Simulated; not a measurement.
The calculation used DFT PBE, scalar-relativistic, plane waves, PAW. Settings: cutoff 420 eV, Γ-centred meshes spaced at most about 0.3 Å⁻¹, and about 0.25 Å⁻¹ or finer for metals (2π included), Gaussian smearing. No spin polarisation.

Each guess is relaxed in cell and atoms at zero pressure, on a coarse mesh first where it starts far from rest and then on a converged one. The steps can't lower the symmetry of the start, but it can rise. Energies are static (0 K, no zero-point motion).

Two unrelaxed guesses for Ti2BN3:

Guess 1. (collinear spin from parallel moments)

```
CELL_PARAMETERS angstrom
2.84607 0.00000 0.00000
0.00000 2.84607 0.00000
0.00000 0.00000 9.51385
ATOMIC_POSITIONS crystal
Ti 0.50000 0.50000 0.84736
Ti 0.50000 0.50000 0.15264
B 0.50000 0.50000 0.50000
N 0.00000 0.00000 0.00000
N 0.00000 0.00000 0.71455
N 0.00000 0.00000 0.28545
```

Guess 2. (collinear spin from parallel moments)

```
CELL_PARAMETERS angstrom
3.11574 0.00000 0.00000
-1.55787 2.69831 0.00000
0.00000 0.00000 7.44148
ATOMIC_POSITIONS crystal
Ti 0.33333 0.66667 0.67558
Ti 0.66667 0.33333 0.32442
B 0.00000 0.00000 0.00000
N 0.00000 0.00000 0.50000
N 0.33333 0.66667 0.17808
N 0.66667 0.33333 0.82192
```

Question: Where do they end, and which end is lower?

Answer: Guess 2 ends lower, by 0.85 eV/atom. Guess 1: P4/mmm at 12.8 Å³/atom → P4/mmm at 9.5 Å³/atom; Guess 2: P-3m1 at 10.4 Å³/atom → P-3m1 at 8.3 Å³/atom. The shortest distance is 2.05 Å (N–N) in the end of guess 1 and 1.90 Å (B–N) in the end of guess 2. End of guess 1. Conventional cell: a = 2.803 Å, c = 7.234 Å. Around Ti lie 4 N at 2.08 Å, 1 B at 2.20 Å, 4 N at 2.44 Å and 5 Ti at 2.80–2.83 Å; B is surrounded by 2 Ti at 2.20 Å, 8 N at 2.52 Å and 4 B at 2.80 Å; around N on a site of symmetry 4/mmm lie 2 N at 2.05 Å and 8 Ti at 2.44 Å; 1 more site not described. End of guess 2. Conventional cell: a = 2.842 Å, c = 7.133 Å. Ti has 6 N at 2.04–2.15 Å, 9 Ti at 2.84–2.93 Å and 3 B at 2.87 Å; B has 6 N at 1.90 Å; N on a site of symmetry -3m has 6 Ti at 2.04 Å; 1 more site not described.

Ends held by symmetry can be saddle points. Neither end is the lowest form computed: that has space group P-62m (No. 189) and lies 36 meV/atom below the better end. Some candidate types were left out of the draw beforehand, so a known form may be missing.
